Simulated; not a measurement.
Charge transition levels of Bi started on an O site in α-quartz SiO2

Supercell of 72 atoms (a = 9.902 Å, b = 9.902 Å, c = 10.886 Å, α = 90.00°, β = 90.00°, γ = 120.00°), the single k point (¼, ¼, ¼) without its symmetry partners, the program with PAW and plane waves, without spin–orbit coupling. Each charge state was relaxed with PBEsol; other functionals are single points on PBEsol atoms unless said otherwise; where several starts ran, each row takes the lowest. The valence top and gap of the host come from its small cell on a dense mesh, with the band extrema sought between the mesh points, lined up by the mean potential. Energies hold the monopole and alignment terms (assumed dielectric constant 4.5) and put the Fermi level at the host's valence top.

PBEsol (host gap 5.72 eV):

```csv
charge,energy less that of q = 0 (eV),moment (μB),nearest atoms to the placed atom or the middle of the vacant sites (Å)
0,0.000,1.0,"Si 2.51, Si 2.56, O 3.01, O 3.03"
−1,4.480,0 (no spin),"Si 2.46, Si 2.52, O 2.98, O 3.10"
```

**Question.** Where do the PBEsol transition levels lie? A level (q/q′) is [E(q′) − E(q)]/(q − q′).

**Answer.** Among the charges computed, from the valence top: (0/−1) at 4.48 eV.

**Question.** With a host gap of 7.67 eV, estimate where HSE06 (atoms relaxed with HSE06) puts the levels of the charges 0, −1.

**Answer.** Among the charges computed, from the valence top: (0/−1) at 5.86 eV.

HSE06 (atoms relaxed with HSE06) (host gap 7.67 eV):

```csv
charge,energy less that of q = 0 (eV),moment (μB),nearest atoms to the placed atom or the middle of the vacant sites (Å)
0,0.000,1.0,"Si 2.50, Si 2.54, O 3.04, O 3.04"
−1,5.862,0 (no spin),"Si 2.44, Si 2.50, O 3.02, O 3.10"
```

HSE06 (host gap 7.67 eV):

| charge | energy less that of q = 0 (eV) | moment (μB) | nearest atoms to the placed atom or the middle of the vacant sites (Å) |
| --- | --- | --- | --- |
| 0 | 0.000 | 1.0 | Si 2.51, Si 2.55, O 3.02, O 3.02 |
| −1 | 5.838 | 0 (no spin) | Si 2.46, Si 2.52, O 2.97, O 3.10 |

**Question.** Where do the HSE06 transition levels lie? A level (q/q′) is [E(q′) − E(q)]/(q − q′).

**Answer.** Among the charges computed, from the valence top: (0/−1) at 5.84 eV.

r²SCAN (host gap 6.49 eV):

| charge | energy less that of q = 0 (eV) | moment (μB) | nearest atoms to the placed atom or the middle of the vacant sites (Å) |
| --- | --- | --- | --- |
| 0 | 0.000 | 1.0 | Si 2.51, Si 2.55, O 3.02, O 3.02 |
| −1 | 5.018 | 0 (no spin) | Si 2.46, Si 2.52, O 2.97, O 3.10 |

**Question.** Where do the r²SCAN transition levels lie? A level (q/q′) is [E(q′) − E(q)]/(q − q′).

**Answer.** Among the charges computed, from the valence top: (0/−1) at 5.02 eV.

**Question.** By HSE06 the formation energies against the elements at the valence top are 8.97 eV (q = 0), 14.82 eV (q = −1). Which of these states is stable with the Fermi level 5.75 eV above the valence top?

**Answer.** E(q) + q·E_F gives 8.97 eV (q = 0), 9.07 eV (q = −1), so q = 0 (charges beyond the list could lie lower).

Semilocal functionals tend to spread a hole or an electron that a hybrid traps, and a hybrid on PBEsol atoms lacks the distortion that traps it.

Wall-clock times, where recorded: PBEsol single point (5 runs, 2 to 72 atoms), 1.5 to 27 s each on 7 to 8 threads, plus one NVIDIA GB300 GPU for 3 of the runs; r2SCAN single point (7 runs, 2 to 72 atoms), 1.6 to 37 s each on 2 to 8 threads, plus one NVIDIA GB300 GPU for 3 of the runs; PBEsol relaxation (2 runs, 72 atoms), 15 to 24 s each on one NVIDIA GB200 GPU, with 8 threads; HSE06 single point (7 runs, 2 to 72 atoms), 3.9 s to 23 min each on 2 to 8 threads, plus one NVIDIA GB300 GPU for 3 of the runs; HSE06 relaxation (4 runs, 72 atoms), 25 s to 4.6 min each on 7 to 8 threads, plus one NVIDIA GB200 or GB300 GPU for 3 of the runs. They ran on 2 to 8 threads of Arm Neoverse V2 (where recorded), plus one NVIDIA GB200 or GB300 GPU for 14 of the runs. This isn't a like-for-like benchmark. Some machines were shared, so the times are rough. The program was a development build.
